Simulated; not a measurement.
All numbers below come from DFT PBE, scalar-relativistic, plane waves, PAW. All cells share a 420 eV cutoff and Γ-centred k meshes spaced at most about 0.3 Å⁻¹ (2π included). No spin polarisation.

Each guess is relaxed in cell and atoms at zero pressure, on a coarse mesh first where it starts far from rest and then on a converged one. The steps can't lower the symmetry of the start, but it can rise. Energies are static (0 K, no zero-point motion).

Two unrelaxed guesses for Si3GeO8:

A.

```cif
data_structure
_symmetry_space_group_name_H-M 'R-3:H'
_symmetry_Int_Tables_number 148
_cell_length_a 7.2971
_cell_length_b 7.2971
_cell_length_c 8.9371
_cell_angle_alpha 90.000
_cell_angle_beta 90.000
_cell_angle_gamma 120.000
_cell_volume 412.13
loop_
_atom_site_label
_atom_site_type_symbol
_atom_site_symmetry_multiplicity
_atom_site_Wyckoff_symbol
_atom_site_fract_x
_atom_site_fract_y
_atom_site_fract_z
_atom_site_occupancy
Si1 Si 9 d 0.33333 0.16667 0.16667 1
Ge1 Ge 3 b 0.00000 0.00000 0.50000 1
O1 O 18 f 0.22780 0.95560 0.61390 1
O2 O 6 c 0.00000 0.00000 0.15830 1
```

B.

```cif
data_structure
_symmetry_space_group_name_H-M 'Cmmm'
_symmetry_Int_Tables_number 65
_cell_length_a 6.6823
_cell_length_b 6.6823
_cell_length_c 6.1530
_cell_angle_alpha 90.000
_cell_angle_beta 90.000
_cell_angle_gamma 90.000
_cell_volume 274.75
loop_
_atom_site_label
_atom_site_type_symbol
_atom_site_symmetry_multiplicity
_atom_site_Wyckoff_symbol
_atom_site_fract_x
_atom_site_fract_y
_atom_site_fract_z
_atom_site_occupancy
Si1 Si 4 k 0.00000 0.00000 0.75000 1
Si2 Si 2 c 0.00000 0.50000 0.50000 1
Ge1 Ge 2 b 0.00000 0.50000 0.00000 1
O1 O 8 o 0.19370 0.50000 0.75000 1
O2 O 4 i 0.00000 0.19370 0.00000 1
O3 O 4 j 0.00000 0.19370 0.50000 1
```

Question: Which guess leads to the lower structure, and by how much?

Answer: B ends lower, by 0.32 eV/atom. A: R-3 at 11.4 Å³/atom → R-3 at 7.9 Å³/atom; B: Cmmm at 11.4 Å³/atom → Cmmm at 8.4 Å³/atom. Counting O atoms around Ge and Si (those within 1.25 times the shortest such distance or 1.15 times the sum of covalent radii), the end of A and the end of B both have Si 6, Ge 6. End of A. Conventional cell: a = 6.531 Å, c = 7.681 Å. Around Si lie 6 O at 1.79–1.89 Å; Ge has 6 O at 1.96 Å; O on a site of symmetry 1 is surrounded by 2 Si at 1.79–1.81 Å and 1 Ge at 1.96 Å; 1 more site not described. End of B. Conventional cell: a = 6.050 Å, b = 6.101 Å, c = 5.494 Å. Si on a site of symmetry mm2 is surrounded by 6 O at 1.79–1.83 Å; Ge is surrounded by 6 O at 1.87–1.92 Å; O on a site of symmetry m is surrounded by 2 Si at 1.77–1.83 Å and 1 Ge at 1.87 Å; 3 more sites not described.

Cells without such a test can be saddle points. Shaken at random and relaxed again, the end of B came back. Neither end is the lowest form computed: that has space group P-4 (No. 81) and lies 157 meV/atom below the better end. Some types were kept out of the candidates beforehand, so the set may lack a known form.
